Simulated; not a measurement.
**Orbital-resolved density of states of GdBi**

```yaml
crystal:
  lattice:
    - [0.00000, 3.20359, 3.20359]
    - [3.20359, 0.00000, 3.20359]
    - [3.20359, 3.20359, 0.00000]
  atoms:
    - { symbol: Gd, position: [0.00000, 0.00000, 0.00000] }
    - { symbol: Bi, position: [0.50000, 0.50000, 0.50000] }
```

Atom numbers follow the list: Gd1, Bi2.

The cell was built from the rocksalt type and relaxed in the same program, and has space group Fm-3m; it needn't be a known or the stable phase.

Semilocal functionals without a Hubbard term describe localised f shells poorly; where the shell is localised, the real material differs.

The magnetic state is the one reached from the start moments; no search over orders was made, so it needn't be the ground state.

Spin–orbit coupling is left out, though it moves levels of the heavy atoms by tenths of an eV or more.

Computed with DFT, PBE, all-electron LAPW, scalar-relativistic.

Numerical set-up: a Γ-centred 11×11×11 k mesh, Fermi–Dirac smearing of 0.05 eV, basis error target 0.25 meV/atom, spin-polarised from start moments Gd1 7 μB, ending with a cell moment of 6.98 μB.

States per eV for one atom of each kind, in 0.4 eV bins named by their centres, from the Fermi level, projected on a minimal set of Löwdin-orthogonalised atomic shells; orbitals are real harmonics on the Cartesian axes, equal curves share a column, and empty bins are left out, as is all above 5.9 eV, near the top of the computed bands.

Gd1 4f:

```
# E all all_up all_dn fz3_up fz3_dn fxz2_up=fyz2_up fxz2_dn=fyz2_dn fz(x2-y2)_up fz(x2-y2)_dn fxyz_up fxyz_dn fx(x2-3y2)_up=fy(3x2-y2)_up fx(x2-3y2)_dn=fy(3x2-y2)_dn
-4.7 17.43 17.43 0.00 2.48 0.00 2.49 0.00 2.49 0.00 2.50 0.00 2.49 0.00
-3.5 0.01 0.01 0.00 0.00 0.00 0.00 0.00 0.00 0.00 0.00 0.00 0.00 0.00
-3.1 0.01 0.01 0.00 0.00 0.00 0.00 0.00 0.00 0.00 0.00 0.00 0.00 0.00
-2.7 0.01 0.01 0.01 0.00 0.00 0.00 0.00 0.00 0.00 0.00 0.00 0.00 0.00
-2.3 0.01 0.00 0.00 0.00 0.00 0.00 0.00 0.00 0.00 0.00 0.00 0.00 0.00
-1.9 0.02 0.00 0.01 0.00 0.00 0.00 0.00 0.00 0.00 0.00 0.00 0.00 0.00
-1.5 0.06 0.01 0.05 0.00 0.01 0.00 0.01 0.00 0.01 0.00 0.00 0.00 0.01
-1.1 0.12 0.01 0.11 0.00 0.02 0.00 0.02 0.00 0.01 0.00 0.00 0.00 0.02
-0.7 0.12 0.00 0.12 0.00 0.03 0.00 0.02 0.00 0.01 0.00 0.00 0.00 0.02
-0.3 0.05 0.00 0.05 0.00 0.02 0.00 0.01 0.00 0.00 0.00 0.00 0.00 0.01
0.1 1.63 0.00 1.63 0.00 0.24 0.00 0.13 0.00 0.07 0.00 0.71 0.00 0.17
0.5 15.00 0.00 15.00 0.00 2.07 0.00 2.24 0.00 2.35 0.00 1.76 0.00 2.17
0.9 0.17 0.00 0.17 0.00 0.04 0.00 0.03 0.00 0.02 0.00 0.00 0.00 0.03
1.3 0.07 0.00 0.07 0.00 0.01 0.00 0.01 0.00 0.01 0.00 0.00 0.00 0.01
1.7 0.05 0.00 0.05 0.00 0.01 0.00 0.01 0.00 0.01 0.00 0.00 0.00 0.01
2.1 0.04 0.00 0.04 0.00 0.01 0.00 0.01 0.00 0.00 0.00 0.00 0.00 0.01
2.5 0.03 0.00 0.03 0.00 0.01 0.00 0.00 0.00 0.00 0.00 0.00 0.00 0.00
2.9 0.02 0.00 0.02 0.00 0.00 0.00 0.00 0.00 0.00 0.00 0.00 0.00 0.00
3.3 0.02 0.00 0.02 0.00 0.00 0.00 0.00 0.00 0.00 0.00 0.00 0.00 0.00
3.7 0.01 0.00 0.01 0.00 0.00 0.00 0.00 0.00 0.00 0.00 0.00 0.00 0.00
4.1 0.01 0.00 0.01 0.00 0.00 0.00 0.00 0.00 0.00 0.00 0.00 0.00 0.00
4.5 0.01 0.00 0.01 0.00 0.00 0.00 0.00 0.00 0.00 0.00 0.00 0.00 0.00
4.9 0.01 0.00 0.01 0.00 0.00 0.00 0.00 0.00 0.00 0.00 0.00 0.00 0.00
```

Gd1 5d:

```
# E all all_up all_dn dz2_up=dx2-y2_up dz2_dn=dx2-y2_dn dxz_up=dyz_up=dxy_up dxz_dn=dyz_dn=dxy_dn
-10.7 0.01 0.00 0.00 0.00 0.00 0.00 0.00
-10.3 0.26 0.14 0.12 0.07 0.06 0.00 0.00
-9.9 0.28 0.14 0.14 0.07 0.07 0.00 0.00
-4.7 0.01 0.01 0.00 0.00 0.00 0.00 0.00
-3.9 0.04 0.03 0.01 0.00 0.00 0.01 0.00
-3.5 0.16 0.10 0.06 0.01 0.00 0.03 0.02
-3.1 0.32 0.18 0.14 0.02 0.01 0.04 0.04
-2.7 0.26 0.12 0.14 0.02 0.02 0.03 0.03
-2.3 0.14 0.09 0.05 0.01 0.01 0.02 0.01
-1.9 0.63 0.42 0.21 0.10 0.03 0.08 0.05
-1.5 1.50 0.79 0.71 0.29 0.25 0.07 0.07
-1.1 0.76 0.36 0.40 0.10 0.12 0.05 0.05
-0.7 0.31 0.18 0.13 0.04 0.03 0.03 0.02
-0.3 0.09 0.08 0.01 0.01 0.00 0.02 0.00
0.1 0.29 0.09 0.20 0.00 0.00 0.03 0.07
0.5 0.43 0.19 0.25 0.00 0.04 0.06 0.05
0.9 0.48 0.39 0.09 0.01 0.01 0.12 0.03
1.3 0.77 0.56 0.21 0.02 0.00 0.17 0.07
1.7 1.34 0.92 0.41 0.07 0.01 0.26 0.13
2.1 1.50 0.96 0.54 0.15 0.02 0.22 0.17
2.5 2.89 2.07 0.81 0.26 0.07 0.52 0.22
2.9 2.02 1.13 0.89 0.17 0.14 0.27 0.20
3.3 2.79 1.02 1.77 0.11 0.24 0.27 0.43
3.7 2.00 0.76 1.24 0.25 0.19 0.09 0.29
4.1 1.45 0.43 1.02 0.18 0.09 0.02 0.28
4.5 1.14 0.25 0.89 0.10 0.25 0.01 0.13
4.9 0.60 0.12 0.48 0.05 0.20 0.01 0.03
5.3 0.29 0.07 0.22 0.03 0.08 0.01 0.02
5.7 0.20 0.09 0.11 0.04 0.04 0.00 0.01
```

Bi2 6p:

```
# E all all_up all_dn pz_up=px_up=py_up pz_dn=px_dn=py_dn
-10.3 0.02 0.01 0.01 0.00 0.00
-9.9 0.01 0.00 0.00 0.00 0.00
-4.7 0.04 0.04 0.00 0.01 0.00
-3.9 0.09 0.07 0.02 0.02 0.01
-3.5 0.43 0.25 0.18 0.08 0.06
-3.1 0.98 0.53 0.46 0.18 0.15
-2.7 1.11 0.53 0.59 0.18 0.20
-2.3 0.51 0.25 0.27 0.08 0.09
-1.9 1.37 0.76 0.61 0.25 0.20
-1.5 2.39 1.09 1.30 0.36 0.43
-1.1 1.46 0.57 0.88 0.19 0.29
-0.7 0.69 0.33 0.36 0.11 0.12
-0.3 0.15 0.10 0.06 0.03 0.02
0.1 0.06 0.05 0.00 0.02 0.00
0.5 0.16 0.05 0.11 0.02 0.04
0.9 0.12 0.06 0.06 0.02 0.02
1.3 0.12 0.07 0.05 0.02 0.02
1.7 0.14 0.08 0.06 0.03 0.02
2.1 0.11 0.05 0.06 0.02 0.02
2.5 0.17 0.11 0.06 0.04 0.02
2.9 0.15 0.10 0.04 0.03 0.01
3.3 0.35 0.26 0.10 0.09 0.03
3.7 0.37 0.27 0.10 0.09 0.03
4.1 0.40 0.20 0.20 0.07 0.07
4.5 0.43 0.17 0.25 0.06 0.08
4.9 0.30 0.12 0.18 0.04 0.06
5.3 0.23 0.09 0.14 0.03 0.05
5.7 0.21 0.12 0.09 0.04 0.03
```

Gd1 6s:

```
# E all all_up all_dn
-11.1 0.01 0.00 0.00
-10.7 0.13 0.07 0.06
-10.3 0.22 0.11 0.11
-9.9 0.04 0.02 0.02
-4.7 0.01 0.01 0.00
-3.9 0.03 0.02 0.01
-3.5 0.13 0.08 0.05
-3.1 0.25 0.13 0.12
-2.7 0.18 0.07 0.11
-2.3 0.04 0.02 0.03
-1.9 0.03 0.02 0.02
-1.5 0.03 0.02 0.02
-1.1 0.02 0.01 0.01
0.5 0.01 0.00 0.00
0.9 0.01 0.01 0.00
1.3 0.03 0.03 0.01
1.7 0.09 0.07 0.02
2.1 0.10 0.06 0.04
2.5 0.29 0.21 0.07
2.9 0.30 0.22 0.08
3.3 0.30 0.05 0.25
3.7 0.30 0.07 0.23
4.1 0.08 0.04 0.03
4.5 0.12 0.06 0.06
4.9 0.12 0.07 0.05
5.3 0.15 0.08 0.07
5.7 0.16 0.09 0.07
```

Bi2 6s:

```
# E all all_up all_dn
-11.1 0.01 0.01 0.00
-10.7 0.30 0.16 0.14
-10.3 1.80 0.93 0.87
-9.9 1.84 0.87 0.97
-3.5 0.01 0.01 0.00
-3.1 0.03 0.02 0.01
-2.7 0.03 0.01 0.01
-2.3 0.02 0.01 0.01
-1.9 0.02 0.01 0.01
-1.5 0.01 0.01 0.01
-1.1 0.01 0.01 0.00
1.3 0.01 0.01 0.00
1.7 0.03 0.02 0.01
2.1 0.05 0.03 0.01
2.5 0.07 0.05 0.02
2.9 0.08 0.04 0.03
3.3 0.07 0.02 0.04
3.7 0.14 0.09 0.04
4.1 0.08 0.06 0.02
4.5 0.12 0.03 0.09
4.9 0.08 0.01 0.06
5.3 0.03 0.01 0.02
5.7 0.02 0.01 0.01
```

Timing: the run behind this (2 atoms in its input) took 82 s of wall time on one thread of Intel Xeon Platinum 8488C (Sapphire Rapids). Launch command: `dft run input.yaml --threads 1 --pin off --max-ram 3072MiB --backend cpu --events-out ev --progress --plain --runs-dir out`. The host was shared with other jobs. The program was a development build.
